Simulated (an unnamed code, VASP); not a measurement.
# Nb (Nb(100)) in two plane-wave programs

One calculation is typed for both programs; each brings its own data sets and cutoff. How far apart do they land?

Method: plane waves, with VASP 6.6.1 beside it; single point at PBE, in the unnamed code.

## Step 1: The starting structure

The cell holds 9 atoms: 9 Nb. Its edges and angles: a = 3.321 Å, b = 3.321 Å, c = 28.283 Å, α = 90.0°, β = 90.0°, γ = 90.0°. It derives from Nb. As first built, before any earlier steps moved the atoms (in the runner's words): 9 layers of bcc Nb, cut at this functional's lattice. Vacuum lies along c.

## Step 2: unnamed code: single point, PBE

The unnamed code runs on its default PAW (the set named soft_2) files.

A single point gives forces, pressure and levels at one fixed geometry, so differences don't come from the geometry; what else differs is listed under the comparison.

Contents of input.yaml:

```yaml
crystal:
  lattice:
    - [3.3208006326, 0.0, 0.0]
    - [0.0, 3.3208006326, 0.0]
    - [0.0, 0.0, 28.2832025304]
  atoms:
    - { symbol: Nb, position: [0.0, 0.0, 0.2706799104] }
    - { symbol: Nb, position: [0.5, 0.5, 0.3225530497] }
    - { symbol: Nb, position: [0.0, 0.0, 0.3807647505] }
    - { symbol: Nb, position: [0.5, 0.5, 0.4421708885] }
    - { symbol: Nb, position: [0.0, 0.0, 0.5] }
    - { symbol: Nb, position: [0.5, 0.5, 0.5578291115] }
    - { symbol: Nb, position: [0.0, 0.0, 0.6192352495] }
    - { symbol: Nb, position: [0.5, 0.5, 0.6774469503] }
    - { symbol: Nb, position: [0.0, 0.0, 0.7293200896] }
hamiltonian:
  xc: pbe
  pseudopotentials: { kind: paw }
kpoints:
  mp_grid: { grid: [9, 9, 1] }
scf:
  occupations: { method: methfessel_paxton, width: 0.15 }
  n_extra_bands: 6
efield:
  axis: 3
  dipole_correction: true
  ramp_width: 0.04
output:
  forces: true
  eigenvalues: true
```

On the command line:

```sh
$ dft run input.yaml --threads 4 --pin off --max-ram 9216MiB --backend cpu --events-out ev --progress --plain --runs-dir out
```

Numbers of over 12 decimals in the logs are rounded to 6 here.

The program printed:

```text
scf.n_extra_bands = 6 over 59 filled bands (N_el = 117.0): the run solves 65 bands
Engine: dft, x86_64-unknown-linux-gnu
Pseudopotentials: kind: paw
Pseudopotential: Nb, paw, valence charge 13, recommended cutoff 420 eV (normal), Nb.paw
Functional definition: PBE
  parameter kappa = 0.804
  parameter beta = 0.066725
  exchange = pbe_x(kappa = kappa, mu = beta*pi^2/3)
  correlation = pbe_c(beta = beta)
Crystal: 9 atoms, lattice volume = 311.899 Å³
Basis set: ecut = 420 eV, 6127 PW (Γ), exchange–correlation on 48×48×384 points (8 copies of the dense FFT grid, shifted against one another)
Bands: 65, of which v1, the nominal top of the filled ones, is band 59 counted from 1 (58 counted from 0)
Symmetry: 8 space group operations
k-points: 15 of 81
Non-local potential: Nb, projectors of the file, l = 0: 3, l = 1: 2, l = 2: 2, l = 3: 1
PAW form: soft (Blöchl's): semilocal exchange-correlation on the pseudo side does not see the compensation charge
PAW one-centre angular grid: Nb, 590 points (default); XC on 64 Gauss nodes
Initial density: superposition of atomic densities (neutral atoms: chi_scale 0, normalization atom), corrected by the library's trained network
Initial wavefunctions: pseudopotential atomic-orbital guess
Functional: x = pbe(κ = 0.804, μ = 0.219515), c = pbe(β = 0.066725)
SCF iter   1: F=—  HF=-40967.854803 eV  |F-HF|=—  |Δ(HF+E_count)|=         —  Δρ=1.63e-2  dr2=3.00e1  ethr=1.77e-3  p=0.000 e·Å  D=3.44e-13 V/Å  ΔV_dip=-0.00 eV  dr2_dipole=6.98e-7  V_vac-E_F(+/−)=4.42/4.41 eV  ⟨swp⟩=8.5  Hψ=4539  notcnv=0
efield: sawtooth ramp at fractional position 0.9800 (placed from the atoms, in the widest stretch of the axis that holds none; the zero of the levels goes with the place), width 0.0400; the density the first Hamiltonian is built on has a dipole p = 0.000 e·Å; the dipole correction subtracts the counter field D = 3.44e-13 V/Å, which shifts the + side's vacuum level by -0.00 eV against the − side's; the planar-averaged density in the ramp window peaks in size at 5.1e-5 e/Å³
preconditioner: auto → LDOS  [metal: Δε(μ)=0.024 eV  Ē_g=2.640 eV  σ=0.150 eV  W_gap=0.13  n_scr=72 (ndim 8)  ℏωp=14.1 eV  f_vac=0.416  D(μ)=8.08/eV (n_scr^D=54)  β→1.0]
SCF iter   2: F=—  HF=-40967.799951 eV  |F-HF|=—  |Δ(HF+E_count)|=   5.49e-2  S|Δr|=    0.00e0  Δρ=2.29e-2  dr2=2.55e1  ethr=1.77e-3  p=0.000 e·Å  D=4.75e-5 V/Å  ΔV_dip=-0.00 eV  dr2_dipole=1.19e-4  V_vac-E_F(+/−)=3.25/3.25 eV  ⟨swp⟩=3.1  Hψ=1640  notcnv=0  defer=1
SCF iter   3: F=—  HF=-40967.399990 eV  |F-HF|=—  |Δ(HF+E_count)|=   4.00e-1  S|Δr|=    0.00e0  Δρ=6.39e-3  dr2=1.18e0  ethr=1.77e-3  p=0.000 e·Å  D=2.25e-5 V/Å  ΔV_dip=-0.00 eV  dr2_dipole=3.49e-6  V_vac-E_F(+/−)=3.54/3.54 eV  ⟨swp⟩=2.0  Hψ=1285  notcnv=0  defer=2
SCF iter   4: F=—  HF=-40967.373659 eV  |F-HF|=—  |Δ(HF+E_count)|=   2.63e-2  S|Δr|=    0.00e0  Δρ=2.72e-3  dr2=3.46e-1  ethr=1.01e-3  p=0.000 e·Å  D=1.26e-5 V/Å  ΔV_dip=-0.00 eV  dr2_dipole=1.56e-5  V_vac-E_F(+/−)=3.55/3.55 eV  ⟨swp⟩=1.1  Hψ=1045  notcnv=0  defer=2
SCF iter   5: F=—  HF=-40967.370960 eV  |F-HF|=—  |Δ(HF+E_count)|=   2.70e-3  S|Δr|=    0.00e0  Δρ=1.06e-3  dr2=6.01e-2  ethr=2.95e-4  p=0.000 e·Å  D=1.51e-6 V/Å  ΔV_dip=-0.00 eV  dr2_dipole=2.39e-6  V_vac-E_F(+/−)=3.57/3.57 eV  ⟨swp⟩=1.0  Hψ=1001  notcnv=0  defer=2
SCF iter   6: F=—  HF=-40967.370810 eV  |F-HF|=—  |Δ(HF+E_count)|=   1.50e-4  S|Δr|=    0.00e0  Δρ=3.69e-4  dr2=9.30e-3  ethr=5.14e-5  p=-0.000 e·Å  D=-1.31e-6 V/Å  ΔV_dip=0.00 eV  dr2_dipole=4.00e-9  V_vac-E_F(+/−)=3.58/3.58 eV  ⟨swp⟩=1.9  Hψ=1047  notcnv=0  defer=2
SCF iter   7: F=—  HF=-40967.370704 eV  |F-HF|=—  |Δ(HF+E_count)|=   1.05e-4  S|Δr|=    0.00e0  Δρ=1.54e-4  dr2=1.04e-3  ethr=7.95e-6  p=-0.000 e·Å  D=-3.02e-6 V/Å  ΔV_dip=0.00 eV  dr2_dipole=9.35e-8  V_vac-E_F(+/−)=3.57/3.57 eV  ⟨swp⟩=1.8  Hψ=1155  notcnv=0  defer=2
SCF iter   8: F=—  HF=-40967.370679 eV  |F-HF|=—  |Δ(HF+E_count)|=   2.50e-5  S|Δr|=    0.00e0  Δρ=5.68e-5  dr2=1.08e-4  ethr=8.87e-7  p=-0.000 e·Å  D=-1.38e-7 V/Å  ΔV_dip=0.00 eV  dr2_dipole=5.80e-9  V_vac-E_F(+/−)=3.57/3.57 eV  ⟨swp⟩=1.9  Hψ=1129  notcnv=0  defer=2
SCF iter   9: F=—  HF=-40967.370682 eV  |F-HF|=—  |Δ(HF+E_count)|=   2.79e-6  S|Δr|=    0.00e0  Δρ=1.25e-5  dr2=3.58e-6  ethr=9.24e-8  p=-0.000 e·Å  D=-8.87e-7 V/Å  ΔV_dip=0.00 eV  dr2_dipole=6.96e-9  V_vac-E_F(+/−)=3.57/3.57 eV  ⟨swp⟩=1.9  Hψ=1095  notcnv=0  defer=2
SCF iter  10: F=—  HF=-40967.371170 eV  |F-HF|=—  |Δ(HF+E_count)|=   4.88e-4  S|Δr|=    0.00e0  Δρ=9.38e-6  dr2=1.59e-6  ethr=3.06e-9  p=0.000 e·Å  D=3.84e-7 V/Å  ΔV_dip=-0.00 eV  dr2_dipole=4.37e-9  V_vac-E_F(+/−)=3.57/3.57 eV  ⟨swp⟩=2.5  Hψ=1431  notcnv=0  defer=2
SCF iter  11: F=-40967.371170 eV  HF=-40967.371170 eV  |F-HF|=2.72e-8  |Δ(HF+E_count)|=   1.20e-7  S|Δr|=    0.00e0  Δρ=1.48e-6  dr2=3.09e-8  ethr=8.55e-11  p=-0.000 e·Å  D=-2.62e-7 V/Å  ΔV_dip=0.00 eV  dr2_dipole=1.67e-9  V_vac-E_F(+/−)=3.57/3.57 eV  ⟨swp⟩=8.3  Hψ=4730  notcnv=0
SCF 1 converged in 11 iterations: F = -40967.371170 eV  dr2 = 3.09e-8
  greatest PAW one-centre occupation: 0.998 electrons in one spin orbital (limit 2), on the Nb atom at site 7 (counted from 0), in its partial waves of l = 0
SCF converged after 11 iterations
Stability not checked: this state was not tested for a lower state beside it, because cold or Methfessel-Paxton smearing, or corrected tetrahedra, fill the levels in a way that the test cannot read (fill_not_monotonic; see scf.lower_state_search)
Free energy (F): -40967.371170 eV
Harris-Foulkes:  -40967.371170 eV  (|F-HF|=2.72e-8)
Internal energy: -40967.381679 eV  (E = F + TS)
E sigma→0 (E₀):  -40967.373797 eV
Entropy (-TS):   0.010510 eV (1.168 meV/atom)
Fermi energy:    7.717505 eV
Dipole field:    D = 0.000044 V/Å  (p = 0.000076 e·Å, saw-weighted, corrected)
Work function:   Φ+ = 3.5701 eV   Φ− = 3.5714 eV
Levels:          The Fermi level and band energies are counted from a zero that moves with the ramp; work functions are not
--- Per-component energies (eV) ---
  E_band       = -1806.091751
  E_kinetic    = 3545.484133
  E_local      = -126921.244805  (includes V_loc(G=0)·N_el)
  E_nonlocal   = 1081.461079
  E_hartree    = 61684.096009
  E_xc         = -1575.537659
  E_vxc        = -1910.648469  (∫ρ·V_xc dr)
  E_paw        = -27661.035502  (= ΣΔE_a)
  E_vpaw       = -969.383943  (= ΣTr[D̂ρ^β])
  E_aug_tail   = 0.000060  (compensation charges beyond the density's cutoff)
  E_efield     = 0.000000  (sawtooth field / dipole correction)
  E_vefield    = 0.000000  (∫n·V_field dr)
  E_ewald      = 48879.395006
  E_smearing   = 0.010510  (= −TS)
  E_closure    = 0.000000  (closes the sum)
  Σ components = -40967.371170   (vs F -40967.371170, Δ=0.00e0)
--- Forces (eV/Å), atoms counted from 1 ---
  atom   1  Nb    -0.00000000     0.00000000     0.17303246
  atom   2  Nb     0.00000000     0.00000000     0.00185075
  atom   3  Nb    -0.00000000     0.00000000    -0.04761102
  atom   4  Nb     0.00000000     0.00000000     0.03636290
  atom   5  Nb     0.00000000     0.00000000    -0.00001015
  atom   6  Nb     0.00000000     0.00000000    -0.03633572
  atom   7  Nb    -0.00000000     0.00000000     0.04763110
  atom   8  Nb     0.00000000     0.00000000    -0.00192672
  atom   9  Nb    -0.00000000     0.00000000    -0.17305228
  max |Σ_I F_I| component: 5.87e-5 eV/Å
--- Band table (eV; the first three rows and the last of 15) ---
  k-point 0: bands = [... 55 lower, 7.9279, 7.9358, 7.9719, 7.9719, 8.0575, 8.0575, 8.1557, 8.1557, ... 2 higher]
  k-point 1: bands = [... 55 lower, 7.6614, 7.7279, 7.8731, 7.9353, 7.9764, 8.1292, 8.4025, 8.4249, ... 2 higher]
  k-point 2: bands = [... 55 lower, 7.2855, 7.5119, 7.5579, 7.6748, 7.8391, 8.0235, 8.3815, 8.5972, ... 2 higher]
  k-point 14: bands = [... 55 lower, 7.0304, 7.0984, 7.7232, 7.8364, 8.6984, 8.7136, 9.6343, 9.6518, ... 2 higher]
```

Elapsed: 3.9 s, on 4 threads of Intel Xeon 6975P-C (Granite Rapids), shared host; peak memory 0.85 GiB; 14 s of CPU time.

In the SCF lines HF is the Harris–Foulkes energy and dr2 the Hartree energy of the density residual, in eV; the loop may stop once dr2 is under the threshold and the program's other checks hold. Hψ counts applications of the Hamiltonian.

## Step 3: VASP: single point, PBE

The same cell, functional, mesh and smearing now go to VASP, with its own data sets and cutoff.

Lines of VASP's logs that name or quote its potential files are left out.

Contents of INCAR:

```
SYSTEM = Nb
PREC = Normal
ENCUT = 320
EDIFF = 1E-06
NELM = 120
ISMEAR = 1
SIGMA = 0.15
LREAL = .FALSE.
ALGO = Fast
GGA = PE
NBANDS = 61
LASPH = .TRUE.
LORBIT = 11
LWAVE = .FALSE.
LCHARG = .TRUE.
KPAR = 4
IDIPOL = 3
LDIPOL = .TRUE.
DIPOL = 0.5 0.5 0.5
LVHAR = .TRUE.
LVACPOTAV = .TRUE.
NEDOS = 1500
```

Contents of POSCAR:

```
Nb
1.0
    3.3208006326      0.0000000000      0.0000000000
    0.0000000000      3.3208006326      0.0000000000
    0.0000000000      0.0000000000     28.2832025304
Nb
9
Direct
    0.0000000000      0.0000000000      0.2706799104
    0.5000000000      0.5000000000      0.3225530497
    0.0000000000      0.0000000000      0.3807647505
    0.5000000000      0.5000000000      0.4421708885
    0.0000000000      0.0000000000      0.5000000000
    0.5000000000      0.5000000000      0.5578291115
    0.0000000000      0.0000000000      0.6192352495
    0.5000000000      0.5000000000      0.6774469503
    0.0000000000      0.0000000000      0.7293200896
```

Contents of KPOINTS:

```
Automatic mesh
0
Gamma
9 9 1
0 0 0
```

Potentials, in the order of the species: Nb_pv (PBE family, release 64).

On the command line:

```sh
$ mpirun -np 4 vasp_std
```

The program printed:

```text
[banner, memory and clock lines left out]
running    4 mpi-ranks, on    1 nodes
 distrk:  each k-point on    1 cores,    4 groups
 distr:  one band on    1 cores,    1 groups

 POSCAR found type information on POSCAR Nb
 POSCAR found :  1 types and       9 ions
 LDA part: xc-table for (Slater+PW92), standard interpolation
 POSCAR, INCAR and KPOINTS ok, starting setup
 FFT: planning ... GRIDC
 FFT: planning ... GRID_SOFT
 FFT: planning ... GRID
 WAVECAR not read
 entering main loop
       N       E                     dE             d eps       ncg     rms          rms(c)
DAV:   1     0.100729165739E+04    0.10073E+04   -0.41997E+04  2310   0.113E+03
DAV:   2    -0.148146669043E+02   -0.10221E+04   -0.99658E+03  1925   0.642E+02
DAV:   3    -0.905956940013E+02   -0.75781E+02   -0.70980E+02  2956   0.139E+02
DAV:   4    -0.964608389765E+02   -0.58651E+01   -0.55951E+01  2764   0.389E+01
DAV:   5    -0.968121211468E+02   -0.35128E+00   -0.34144E+00  3124   0.811E+00    0.511E+01
RMM:   6    -0.126918705591E+03   -0.30107E+02   -0.13725E+02  2748   0.405E+01    0.301E+01
RMM:   7    -0.156081187305E+03   -0.29162E+02   -0.14282E+02  2738   0.586E+01    0.280E+01
RMM:   8    -0.936748760124E+02    0.62406E+02   -0.12231E+01  2155   0.300E+01    0.131E+01
RMM:   9    -0.884814215044E+02    0.51935E+01   -0.87523E+00  2430   0.152E+01    0.103E+01
RMM:  10    -0.881772458704E+02    0.30418E+00   -0.22635E+00  2587   0.738E+00    0.621E+00
RMM:  11    -0.880690741965E+02    0.10817E+00   -0.96186E-01  2931   0.289E+00    0.574E+00
RMM:  12    -0.880254542401E+02    0.43620E-01   -0.29333E-01  2954   0.186E+00    0.528E+00
RMM:  13    -0.877437775392E+02    0.28168E+00   -0.70377E-01  2785   0.266E+00    0.262E+00
RMM:  14    -0.876120594474E+02    0.13172E+00   -0.54977E-01  2803   0.217E+00    0.906E-01
[...]
RMM:  33    -0.876535583423E+02   -0.15738E-04   -0.11180E-04  1705   0.991E-03    0.299E-03
RMM:  34    -0.876535673473E+02   -0.90050E-05   -0.68218E-05  1665   0.839E-03    0.440E-03
RMM:  35    -0.876535730226E+02   -0.56752E-05   -0.53389E-05  1624   0.668E-03    0.241E-03
RMM:  36    -0.876535763580E+02   -0.33354E-05   -0.32371E-05  1472   0.568E-03    0.329E-03
RMM:  37    -0.876535789032E+02   -0.25452E-05   -0.25435E-05  1283   0.443E-03    0.246E-03
RMM:  38    -0.876535803222E+02   -0.14190E-05   -0.15464E-05  1266   0.436E-03    0.250E-03
RMM:  39    -0.876535815104E+02   -0.11882E-05   -0.12142E-05  1168   0.350E-03    0.210E-03
RMM:  40    -0.876535822504E+02   -0.73999E-06   -0.73912E-06  1131   0.327E-03
|                                                                             |
|           W    W    AA    RRRRR   N    N  II  N    N   GGGG   !!!           |
|           W    W   A  A   R    R  NN   N  II  NN   N  G    G  !!!           |
|           W    W  A    A  R    R  N N  N  II  N N  N  G       !!!           |
|           W WW W  AAAAAA  RRRRR   N  N N  II  N  N N  G  GGG   !            |
|           WW  WW  A    A  R   R   N   NN  II  N   NN  G    G                |
|           W    W  A    A  R    R  N    N  II  N    N   GGGG   !!!           |
|                                                                             |
|     Did not find any points to average over, which means that no vacuum     |
|     field-free region was found. Please increase the size of  your cell     |
|     in the dimension of the dipole correction to obtain accurate            |
|     workfunction values.                                                    |
|                                                                             |

   1 F= -.87653582E+02 E0= -.87657086E+02  d E =0.105110E-01
```

[end of part 1 of 2]

[Lines on the potential files, build, host, timing and source positions are cut from VASP's logs without a mark.]

[Logs are printed without paths, hosts, clocks, repeated set-up lines and the standing remarks that a program may print on its own settings, such as how far it seeks lower states.]

[Hosts, paths, dates, database ids (printed as entryN), source tags and the programs' standing remarks are cut or masked in the printed files.]
